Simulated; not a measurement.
A relaxed cell of TiTe₂ is given with its symmetry left out. The cell was found from a structure generator's guess, not taken from experiment.

The calculation used an electronic-structure code, DFT PBE, scalar-relativistic, plane waves, PAW. Cutoff 420 eV, Γ-centred mesh, Gaussian smearing, no spin polarisation.

```
Ti Te
1.0
     3.15106    0.00000    0.00000
     0.00000    3.58617    0.00000
    -1.20802    0.00000    7.97690
Ti Te
1 2
Direct
  0.00000 0.50000 0.50000
  0.68854 0.00000 0.72440
  0.31146 0.00000 0.27560
```

Formation energies are uncorrected and refer to the elements' standard structures at the same level.

Task: What space group does it have?

Result: P2/m (No. 10). Conventional cell: a = 3.151 Å, b = 3.586 Å, c = 8.068 Å, β = 98.6°. Around Ti lie 4 Te at 2.83 Å, 2 Ti at 3.15 Å, 4 Te at 3.17 Å and 2 Ti at 3.59 Å; Te is surrounded by 2 Ti at 2.83 Å, 2 Te at 3.15 Å, 2 Ti at 3.17 Å and 3 Te at 3.59–3.64 Å.

Task: How far does it lie from the elements in energy?

Result: −0.44 eV/atom. A negative formation energy is needed for stability but isn't enough: competing phases decide.

Task: Is it a metal?

Result: Yes, bands cross the Fermi level on the 14×14×6 mesh.

The last run used a 14×14×6 mesh (in the run's order of axes) for its 3-atom cell and Gaussian smearing of 0.10 eV. Weakly bound directions are ill-defined at this level, which has no dispersion term. These runs have no spin–orbit coupling, which can matter for Te. The reference form of Te is held partly by dispersion forces, which this level lacks. Symmetry constrained the relaxation, so the result can be a saddle point.

Wall time of the runs with 3 atoms in the input, where recorded: PBE single point (2 runs), 12 to 22 s each; PBE cell relaxation (3 runs), 18 s to 6.4 min each. They ran on one thread of Arm Neoverse V2. Launch command: `dft run input.yaml --threads 1 --pin off --max-ram 2560MiB --backend cpu --events-out ev --progress --plain --runs-dir out`. Each time covers all that its run computed. The hosts were shared, so the times are rough. The program was a development build.
